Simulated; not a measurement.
# O on W(100): change of the work function, part 2 of 5

Aim: the work function of W(100) at several coverages of O (bridge site), and the dipole that each adsorbate carries.

Plane-wave DFT, PBE, built-in PAW (the session's first sound run).

So far, work function, upper face (eV): step 2 (the clean slab) 4.14.

## Step 3: Adsorbate added, k-mesh 5×5×1, coverage 0.25 ML

System of this step: W20O (O/W(100)). The cell holds 21 atoms: 20 W and 1 O. Cell: a = 6.320 Å, b = 6.320 Å, c = 25.870 Å, α = 90.0°, β = 90.0°, γ = 90.0°. Vacuum lies along c.

The clean slab as it ended is repeated in the plane and the adsorbate is set on one face; the cell's size fixes the coverage, and the k-mesh shrinks with it to keep the sampling density about even. Adsorbate and upper layers relax, since the dipole depends on the height.

input.yaml

```yaml
crystal:
  lattice:
    - [6.32, 0.0, 0.0]
    - [0.0, 6.32, 0.0]
    - [0.0, 0.0, 25.8696648252]
  atoms:
    - { symbol: W, position: [0.0, 0.0, 0.3478978201] }
    - { symbol: W, position: [0.25, 0.25, 0.4089732152] }
    - { symbol: W, position: [0.0, 0.0, 0.4699303035] }
    - { symbol: W, position: [0.25, 0.25, 0.533451423] }
    - { symbol: W, position: [0.0, 0.0, 0.5885614981] }
    - { symbol: W, position: [0.0, 0.5, 0.3478978201] }
    - { symbol: W, position: [0.25, 0.75, 0.4089732152] }
    - { symbol: W, position: [0.0, 0.5, 0.4699303035] }
    - { symbol: W, position: [0.25, 0.75, 0.533451423] }
    - { symbol: W, position: [0.0, 0.5, 0.5885614981] }
    - { symbol: W, position: [0.5, 0.0, 0.3478978201] }
    - { symbol: W, position: [0.75, 0.25, 0.4089732152] }
    - { symbol: W, position: [0.5, 0.0, 0.4699303035] }
    - { symbol: W, position: [0.75, 0.25, 0.533451423] }
    - { symbol: W, position: [0.5, 0.0, 0.5885614981] }
    - { symbol: W, position: [0.5, 0.5, 0.3478978201] }
    - { symbol: W, position: [0.75, 0.75, 0.4089732152] }
    - { symbol: W, position: [0.5, 0.5, 0.4699303035] }
    - { symbol: W, position: [0.75, 0.75, 0.533451423] }
    - { symbol: W, position: [0.5, 0.5, 0.5885614981] }
    - { symbol: O, position: [0.25, 0.0, 0.6521021799] }
kpoints:
  mp_grid: { grid: [5, 5, 1] }
hamiltonian:
  xc: pbe
scf:
  occupations: { method: fermi_dirac, width: 0.1 }
  convergence: { dr2_threshold: 1.0e-08 }
efield:
  axis: 3
  dipole_correction: true
  ramp_position: 0.97
  ramp_width: 0.06
relax:
  f_tol: 0.02
  max_steps: 60
  constraints: [{ sites: [0, 1, 5, 6, 10, 11, 15, 16] }]
output:
  bader: true
  dos: { projected: true, e_range: [-8, 4] }
  write_potential: true
  write_density: true
  volumetric_format: npy
  elf: true
```

On the command line:

```sh
dft run input.yaml --threads 4 --pin off --max-ram 12288MiB --backend cpu --events-out ev --progress --plain --runs-dir out
```

Numbers of over 12 decimals in the logs are rounded to 6 here.

The program printed:

```text
[...]
Crystal: 21 atoms, lattice volume = 1033.297 Å³
Basis set: ecut = 420 eV, 20275 PW (Γ), exchange–correlation on 90×90×360 points (8 copies of the dense FFT grid, shifted against one another)
Bands: 172, of which v1, the nominal top of the filled ones, is band 143 counted from 1 (142 counted from 0)
Symmetry: 4 space group operations
[...]
k-points: 9 of 25
[...]
SCF iter   1: F=—  HF=-208244.110444 eV  |F-HF|=—  |Δ(HF+E_count)|=         —  Δρ=6.52e-3  dr2=3.34e0  ethr=1.77e-3  p=-0.216 e·Å  D=-3.78e-2 V/Å  ΔV_dip=0.98 eV  dr2_dipole=6.83e-1  V_vac-E_F(+/−)=5.36/4.38 eV  ⟨swp⟩=10.7  Hψ=8000  notcnv=0
[...]
SCF iter  11: F=-208243.956879 eV  HF=-208243.956879 eV  |F-HF|=6.90e-9  |Δ(HF+E_count)|=   1.12e-7  Δρ=1.84e-7  dr2=1.07e-9  ethr=3.50e-12  p=-0.174 e·Å  D=-3.05e-2 V/Å  ΔV_dip=0.79 eV  dr2_dipole=8.04e-11  V_vac-E_F(+/−)=5.04/4.25 eV  ⟨swp⟩=10.4  Hψ=10576  notcnv=0
SCF 1 converged in 11 iterations: F = -208243.956879 eV  dr2 = 1.07e-9
[...]
relax step   1: F+E_penalty+E_count = -208243.95687893 eV  Δ(F+E_penalty+E_count) = +0.000e0 eV  max|allowed force component| = 3.784e0 eV/Å  Δτ_max = 0.0000 Å  (11 SCF iters, accepted)
[...]
iter 1 solved again at ethr=2.87e-3 eV; its pass at ethr=3.10e-3 eV (dr2=8.21e0 eV) is discarded
[...]
SCF iter  11: F=-208245.372870 eV  HF=-208245.372870 eV  |F-HF|=2.06e-8  |Δ(HF+E_count)|=   3.55e-8  Δρ=3.55e-7  dr2=3.44e-9  ethr=3.50e-12  p=-0.020 e·Å  D=-3.57e-3 V/Å  ΔV_dip=0.09 eV  dr2_dipole=1.37e-10  V_vac-E_F(+/−)=4.34/4.25 eV  ⟨swp⟩=13.6  Hψ=11803  notcnv=0
SCF 2 converged in 11 iterations: F = -208245.372870 eV  dr2 = 3.44e-9
[...]
relax step   2: F+E_penalty+E_count = -208245.37287026 eV  Δ(F+E_penalty+E_count) = -1.416e0 eV  max|allowed force component| = 7.201e-1 eV/Å  Δτ_max = 0.1996 Å  (11 SCF iters, accepted)
[...]
SCF iter  10: F=-208245.417643 eV  HF=-208245.417643 eV  |F-HF|=1.08e-8  |Δ(HF+E_count)|=   8.53e-9  Δρ=4.20e-7  dr2=4.88e-9  ethr=3.50e-12  p=-0.001 e·Å  D=-2.08e-4 V/Å  ΔV_dip=0.01 eV  dr2_dipole=4.11e-10  V_vac-E_F(+/−)=4.25/4.25 eV  ⟨swp⟩=12.2  Hψ=12276  notcnv=0
SCF 3 converged in 10 iterations: F = -208245.417643 eV  dr2 = 4.88e-9
[...]
relax step   3: F+E_penalty+E_count = -208245.41764278 eV  Δ(F+E_penalty+E_count) = -4.477e-2 eV  max|allowed force component| = 1.131e0 eV/Å  Δτ_max = 0.0783 Å  (10 SCF iters, accepted)
[...]
relax step   4: F+E_penalty+E_count = -208245.49543387 eV  Δ(F+E_penalty+E_count) = -7.779e-2 eV  max|allowed force component| = 2.543e-1 eV/Å  Δτ_max = 0.0327 Å  (10 SCF iters, accepted)
[...]
relax step   5: F+E_penalty+E_count = -208245.51085897 eV  Δ(F+E_penalty+E_count) = -1.543e-2 eV  max|allowed force component| = 9.539e-2 eV/Å  Δτ_max = 0.0448 Å  (9 SCF iters, accepted)
[...]
relax step   6: F+E_penalty+E_count = -208245.51637494 eV  Δ(F+E_penalty+E_count) = -5.516e-3 eV  max|allowed force component| = 5.888e-2 eV/Å  Δτ_max = 0.0276 Å  (9 SCF iters, accepted)
[...]
relax step   7: F+E_penalty+E_count = -208245.51743563 eV  Δ(F+E_penalty+E_count) = -1.061e-3 eV  max|allowed force component| = 2.986e-2 eV/Å  Δτ_max = 0.0169 Å  (9 SCF iters, accepted)
SCF iter   1: F=—  HF=-208245.518156 eV  |F-HF|=—  |Δ(HF+E_count)|=         —  Δρ=1.38e-4  dr2=5.32e-4  ethr=1.98e-6  p=-0.031 e·Å  D=-5.41e-3 V/Å  ΔV_dip=0.14 eV  dr2_dipole=4.41e-5  V_vac-E_F(+/−)=4.39/4.25 eV  ⟨swp⟩=2.0  Hψ=2441  notcnv=0
[...]
SCF iter   7: F=-208245.517610 eV  HF=-208245.517610 eV  |F-HF|=1.83e-9  |Δ(HF+E_count)|=   1.92e-8  Δρ=2.46e-7  dr2=1.87e-9  ethr=3.50e-12  p=-0.031 e·Å  D=-5.48e-3 V/Å  ΔV_dip=0.14 eV  dr2_dipole=1.13e-10  V_vac-E_F(+/−)=4.39/4.25 eV  ⟨swp⟩=10.1  Hψ=10417  notcnv=0
SCF 8 converged in 7 iterations: F = -208245.517610 eV  dr2 = 1.87e-9
relax step   8: F+E_penalty+E_count = -208245.51760999 eV  Δ(F+E_penalty+E_count) = -1.744e-4 eV  max|allowed force component| = 2.391e-3 eV/Å  Δτ_max = 0.0020 Å  (7 SCF iters, accepted)
NSCF: frozen V_eff on 9 k-points
[...]
SCF converged after 7 iterations
Free energy (F): -208245.517610 eV
[...]
Internal energy: -208244.823857 eV  (E = F + TS)
E sigma→0 (E₀):  -208245.170734 eV
Entropy (-TS):   -0.693753 eV (-33.036 meV/atom)
Fermi energy:    4.111409 eV
Dipole field:    D = -0.005483 V/Å  (p = -0.031310 e·Å, saw-weighted, corrected)
Work function:   Φ+ = 4.3901 eV   Φ− = 4.2483 eV
[...]
--- Forces (eV/Å), atoms counted from 1 ---
  atom   1  W      0.00830027     0.00000000     1.31733603
  atom   2  W      0.00000000    -0.00074315    -1.27965571
  atom   3  W      0.00039552     0.00000000    -0.00239121
  atom   4  W      0.00000000    -0.00104344     0.00074326
  atom   5  W     -0.00195266     0.00000000    -0.00126312
  atom   6  W      0.05377504     0.00000000     1.25578029
  atom   7  W      0.00000000     0.00074315    -1.27965571
  atom   8  W      0.00017277     0.00000000     0.00132664
  atom   9  W      0.00000000     0.00104344     0.00074326
  atom  10  W     -0.00008578     0.00000000     0.00031954
  atom  11  W     -0.00830027     0.00000000     1.31733603
  atom  12  W      0.00000000    -0.10588084    -1.29414065
  atom  13  W     -0.00039552     0.00000000    -0.00239121
  atom  14  W      0.00000000     0.00004319     0.00153397
  atom  15  W      0.00195266     0.00000000    -0.00126312
  atom  16  W     -0.05377504     0.00000000     1.25578029
  atom  17  W      0.00000000     0.10588084    -1.29414065
  atom  18  W     -0.00017277     0.00000000     0.00132664
  atom  19  W      0.00000000    -0.00004319     0.00153397
  atom  20  W      0.00008578     0.00000000     0.00031954
  atom  21  O      0.00000000     0.00000000     0.00079302
  max |Σ_I F_I| component: 2.90e-5 eV/Å
--- Band table (eV; the first three rows and the last of 9) ---
  k-point 0: bands = [... 139 lower, 3.9309, 3.9489, 4.1609, 4.2137, 4.2344, 4.2417, 4.2697, 4.7307, ... 25 higher]
  k-point 1: bands = [... 139 lower, 3.7728, 4.0141, 4.0787, 4.1635, 4.2931, 4.4091, 4.5305, 4.7115, ... 25 higher]
  k-point 2: bands = [... 139 lower, 3.5237, 3.9221, 4.0819, 4.1288, 4.2402, 4.3373, 4.5084, 4.5835, ... 25 higher]
  k-point 8: bands = [... 139 lower, 3.7683, 3.8336, 3.8603, 3.8974, 3.9463, 4.1046, 4.1669, 4.1808, ... 25 higher]
--- Relaxed structure (8 steps of the walk, 8 accepted, 0 SCFs on fresh bases) ---
  F+E_penalty+E_count = -208245.51760999 eV   max|allowed force component| = 2.391e-3 eV/Å
  atoms:
    - { symbol: W, position: [0.0, 0.0, 0.347898] }
    - { symbol: W, position: [0.250000, 0.250000, 0.408973] }
    - { symbol: W, position: [0.0010617, 0.0, 0.470632] }
    - { symbol: W, position: [0.250000, 0.252980, 0.532529] }
    - { symbol: W, position: [0.027462, 0.0, 0.594195] }
    - { symbol: W, position: [0.0, 0.500000, 0.347898] }
    - { symbol: W, position: [0.250000, 0.750000, 0.408973] }
    - { symbol: W, position: [-0.00194459, 0.500000, 0.469495] }
    - { symbol: W, position: [0.250000, 0.747020, 0.532529] }
    - { symbol: W, position: [-0.021831, 0.500000, 0.588092] }
    - { symbol: W, position: [0.500000, 0.0, 0.347898] }
    - { symbol: W, position: [0.750000, 0.250000, 0.408973] }
    - { symbol: W, position: [0.498938, 0.0, 0.470632] }
    - { symbol: W, position: [0.750000, 0.247574, 0.533109] }
    - { symbol: W, position: [0.472538, 0.0, 0.594195] }
    - { symbol: W, position: [0.500000, 0.500000, 0.347898] }
    - { symbol: W, position: [0.750000, 0.750000, 0.408973] }
    - { symbol: W, position: [0.501945, 0.500000, 0.469495] }
    - { symbol: W, position: [0.750000, 0.752426, 0.533109] }
    - { symbol: W, position: [0.521831, 0.500000, 0.588092] }
    - { symbol: O, position: [0.250000, 0.0, 0.645847] }
--- Bader charges: 21 sites ---
  site symbol  charge [e]  shift [e]
     0      W     -0.0857     0.0000
     1      W      0.0669     0.0000
     2      W      0.0361     0.0000
     3      W      0.0873     0.0000
     4      W      0.4695     0.0008
     5      W     -0.0859     0.0000
     6      W      0.0669     0.0000
     7      W      0.0609     0.0000
     8      W      0.0874     0.0000
     9      W     -0.0679     0.0001
    10      W     -0.0857     0.0000
    11      W      0.0631     0.0000
    12      W      0.0360     0.0000
    13      W     -0.0204     0.0001
    14      W      0.4695     0.0008
    15      W     -0.0859     0.0000
    16      W      0.0630     0.0000
    17      W      0.0608     0.0000
    18      W     -0.0205     0.0001
    19      W     -0.0679     0.0001
    20      O     -1.0476     0.0016
  estimated error of the sums over rays = 7.9e-4 e
```

The job ended after 10 min (4 threads of Arm Neoverse V1, shared host; peak memory 4.1 GiB).

Relaxation path:

```tsv
step	energy less that of the first step (eV)	largest force component (eV/Å)
1	0.0000	3.7842
2	-1.4160	0.7201
3	-1.4608	1.1306
4	-1.5386	0.2543
5	-1.5540	0.0954
6	-1.5595	0.0589
7	-1.5606	0.0299
8	-1.5607	0.0024
```

Forces are held to the 4 operations that the run works with; a distortion that breaks them can't arise in this run.

The atoms that moved most (Å):

```tsv
atom	dx	dy	dz	length
W5	0.174	0.000	0.146	0.227
W15	-0.174	0.000	0.146	0.227
O21	0.000	0.000	-0.162	0.162
W20	0.138	0.000	-0.012	0.139
W10	-0.138	0.000	-0.012	0.139
W4	0.000	0.019	-0.024	0.030
W9	0.000	-0.019	-0.024	0.030
W3	0.007	0.000	0.018	0.019
```

The relaxed structure:

```
W O
1.0
     6.32000    0.00000    0.00000
     0.00000    6.32000    0.00000
     0.00000    0.00000   25.86966
W O
20 1
Cartesian
  0.0000 0.0000 9.0000
  1.5800 1.5800 10.5800
  0.0067 0.0000 12.1751
  1.5800 1.5988 13.7763
  0.1736 0.0000 15.3716
  0.0000 3.1600 9.0000
  1.5800 4.7400 10.5800
  -0.0123 3.1600 12.1457
  1.5800 4.7212 13.7763
  -0.1380 3.1600 15.2137
  3.1600 0.0000 9.0000
  4.7400 1.5800 10.5800
  3.1533 0.0000 12.1751
  4.7400 1.5647 13.7914
  2.9864 0.0000 15.3716
  3.1600 3.1600 9.0000
  4.7400 4.7400 10.5800
  3.1723 3.1600 12.1457
  4.7400 4.7553 13.7914
  3.2980 3.1600 15.2137
  1.5800 0.0000 16.7078
```

Numbers from this step:

```
energy at zero smearing        : -208245.1707 eV
work function, upper face      : 4.390 eV
work function, lower face      : 4.248 eV
dipole along the normal        : -0.03131 e·Å
step between the vacuum levels : 0.1418 eV
```

Running mean over 1.58 Å of the planar mean; the ramp of the sawtooth is left out. The electron's electrostatic potential energy less the Fermi level by z:

```tsv
z (Å)	electron's electrostatic potential energy less the Fermi level (eV)
3.5	4.25
4.0	4.25
4.5	4.25
5.0	4.24
5.5	4.22
6.0	4.16
6.5	3.97
7.0	3.41
7.5	1.70
8.0	-2.55
8.5	-7.95
9.0	-11.3
9.5	-12.1
10.0	-12.3
10.5	-12.5
11.0	-12.6
11.5	-12.7
12.0	-12.6
12.5	-12.4
13.0	-12.2
13.5	-12.5
14.0	-13.0
14.5	-13.2
15.0	-12.7
15.5	-10.7
16.0	-6.52
16.5	-1.48
17.0	1.79
17.5	3.34
18.0	4.14
18.5	4.34
19.0	4.38
19.5	4.39
20.0	4.39
20.5	4.39
21.0	4.39
21.5	4.39
22.0	4.39
22.5	4.39
```

The density of states has structure finer than the step of the table below, so its rows give means over 0.25 eV, whole bins alone (the curve runs from -8 to 1.98 eV). Peaks (eV: height): -4.090: 39.4, -3.040: 44.3, -2.950: 45.3, -2.500: 39.4, 1.110: 39.5, 1.350: 57.6, 1.620: 38.6.

The density of states by energy, zero at the Fermi level; means over each step:

```tsv
energy (eV)	density of states (states/eV a cell)
-7.75	1.55
-7.50	0.859
-7.25	0.380
-7.00	3.47
-6.75	4.00
-6.50	4.25
-6.25	5.60
-6.00	8.87
-5.75	12.9
-5.50	12.8
-5.25	15.3
-5.00	18.0
-4.75	12.4
-4.50	13.0
-4.25	23.4
-4.00	26.9
-3.75	20.1
-3.50	11.1
-3.25	17.2
-3.00	30.5
-2.75	21.5
-2.50	27.0
-2.25	29.7
-2.00	20.9
-1.75	25.2
-1.50	22.8
-1.25	21.2
-1.00	11.5
-0.75	15.4
-0.50	19.5
-0.25	21.2
0.00	20.1
0.25	20.0
0.50	18.6
0.75	18.1
1.00	24.4
1.25	22.0
1.50	30.6
1.75	26.4
```

Projected DOS per atom over height of the atomic layer and energy from the Fermi level. Layers: W4 W4 W4 W4 W4 O from below.

Ten even steps from '0' (0.01 states/eV) to '9' (3.08 states/eV), each cell a mean:
```
543330
523240
412140
312140
711140
621140
210120
423340
333330
444340
354420
133320
132421
443320
112211
134315
012119
011116
000003
000000
000000
000000
```
Columns: height of the atomic layer (Å) from 9 to 16.7 (not evenly spaced); rows upwards: energy from the Fermi level (eV) from -7.96 to 1.95.

Valence density in the ca plane at fractional y = 0.000, with atoms of W and O within 0.2 Å of it. It is the smooth field of the valence electrons, not physical close to the nuclei.

Values in e/Å³, 9 rows by 16 columns, each cell a mean:
```
2.1 3.1 0.4 1.3 3.6 0.5 0.5 2.9 0.6 0.0 0.0 0.0 0.0 0.0 0.0 0.0
0.3 0.5 0.3 0.3 0.5 0.3 0.3 0.3 0.1 0.0 0.0 0.0 0.0 0.0 0.0 0.0
0.2 0.3 0.3 0.3 0.3 0.3 0.3 0.2 0.1 0.0 0.0 0.0 0.0 0.0 0.0 0.0
1.5 2.4 0.3 1.0 2.8 0.4 0.4 1.9 0.4 0.0 0.0 0.0 0.0 0.0 0.0 0.0
2.8 4.0 0.4 1.9 4.6 0.6 1.0 4.9 1.4 0.0 0.0 0.0 0.0 0.0 0.0 0.0
0.9 1.5 0.3 0.7 1.7 0.4 0.6 2.8 1.4 0.5 0.0 0.0 0.0 0.0 0.0 0.0
0.2 0.3 0.3 0.3 0.3 0.3 0.3 0.5 3.8 2.3 0.0 0.0 0.0 0.0 0.0 0.0
0.5 0.9 0.3 0.5 1.0 0.3 0.5 1.9 1.7 0.8 0.0 0.0 0.0 0.0 0.0 0.0
2.6 3.7 0.4 1.8 4.4 0.6 1.0 4.8 1.4 0.1 0.0 0.0 0.0 0.0 0.0 0.0
```
Columns run along c (16.0 Å, from fractional 0.31 to 0.93 of the cell), rows up along a (6.3 Å). Atoms in or near the plane, at fractional coordinates: W at (0.35, 0.00), W at (0.47, 0.00), W at (0.59, 0.03), W at (0.35, 0.50), W at (0.47, 0.50), W at (0.59, 0.47), O at (0.65, 0.25).

ELF in the ca plane at fractional y = 0.000, with atoms of W and O within 0.2 Å of it. It is the smooth field of the valence electrons, not physical close to the nuclei.

Ten even steps from '0' (0.00) to '9' (0.83), each cell a mean:
```
38657434238567335238787210000000000000000000
25775345435765345423553111000000000000000000
22333455543223455543222211100000000000000000
44344544555345555666543321100000000000000000
44344544554345555666543321100000000000000000
22333455543223455543222211000000000000000000
25775345435765345423553111000000000000000000
38647434238557335238777210000000000000000000
37327434237237324257138311100000000000000000
37877345337776335347566234310000000000000000
23543355433443355435664689741000000000000000
33333555553223554543226889963000000000000000
44445544555445544554338759973100000000000000
33233555553223554543226889962000000000000000
23554355433443355435664688741000000000000000
37777345337776335347466234310000000000000000
37327434237237324257138311100000000000000000
```
Columns run along c (16.0 Å, from fractional 0.31 to 0.93 of the cell), rows up along a (6.3 Å). Atoms in or near the plane, at fractional coordinates: W at (0.35, 0.00), W at (0.47, 0.00), W at (0.59, 0.03), W at (0.35, 0.50), W at (0.47, 0.50), W at (0.59, 0.47), O at (0.65, 0.25).

Electrostatic potential energy in the ca plane at fractional y = 0.000, with atoms of W and O within 0.2 Å of it. With pseudopotentials it is smooth inside the atoms' cores, unlike the true potential.

Ten even steps from '0' (-62 eV) to '9' (9 eV), each cell a mean:
```
62001589862002689862014799999999999999999999
85334799975335899986557899999999999999999999
98778999998778999998889999999999999999999999
99999999999999999999999999999999999999999999
99999999999999999999999999999999999999999999
98778999988778999998888999999999999999999999
85324799975235899986457899999999999999999999
62001589862002689862014799999999999999999999
62001589851001689840002689999999999999999999
74113699873113799851003799999999999999999999
87556899986557899974336778999999999999999999
99888999998888999988777435999999999999999999
99999999999999999998887213899999999999999999
98888999998888999988777435999999999999999999
87556899986557899974235779999999999999999999
73113689863013799851003799999999999999999999
62001589851001689840002689999999999999999999
```
Columns run along c (16.0 Å, from fractional 0.31 to 0.93 of the cell; values clipped at the 3rd and 97th percentile), rows up along a (6.3 Å). Atoms in or near the plane, at fractional coordinates: W at (0.35, 0.00), W at (0.47, 0.00), W at (0.59, 0.03), W at (0.35, 0.50), W at (0.47, 0.50), W at (0.59, 0.47), O at (0.65, 0.25).

The relaxation took 8 steps and lowered the energy by 1.6 eV; the largest force on the free atoms ends at 0.0024 eV/Å.

By hand: a sheet of dipoles makes a step −p/(ε₀A) in the electron's potential. With e/ε₀ = 180.95 V·Å, p = -0.03131 e·Å and A = 39.94 Å², that is −180.95 × (-0.03131) / 39.94 = +0.142 eV, and the two vacuum levels of the run differ by +0.142 eV.

The covered face has 4.39 eV, +0.25 eV against the clean one; the bare back face has moved by -0.00 eV, a measure of how thin the slab is.

[end of part 2 of 5]

[Logs are printed without paths, hosts, clocks, repeated set-up lines and the standing remarks that a program may print on its own settings, such as how far it seeks lower states.]

[Hosts, paths, dates, database ids (printed as entryN), source tags and the programs' standing remarks are cut or masked in the printed files.]

[Maps of the electrostatic potential energy from the program leave out the sawtooth potential of an applied field or a dipole correction, so their vacuum need not be flat; planar profiles and work functions include it.]

[The density of states shown here was stored with 400 of the rows of the run's finer table, so its peaks can read low, often by over a quarter, or be missed, and its means over a window can be off by a tenth or more.]
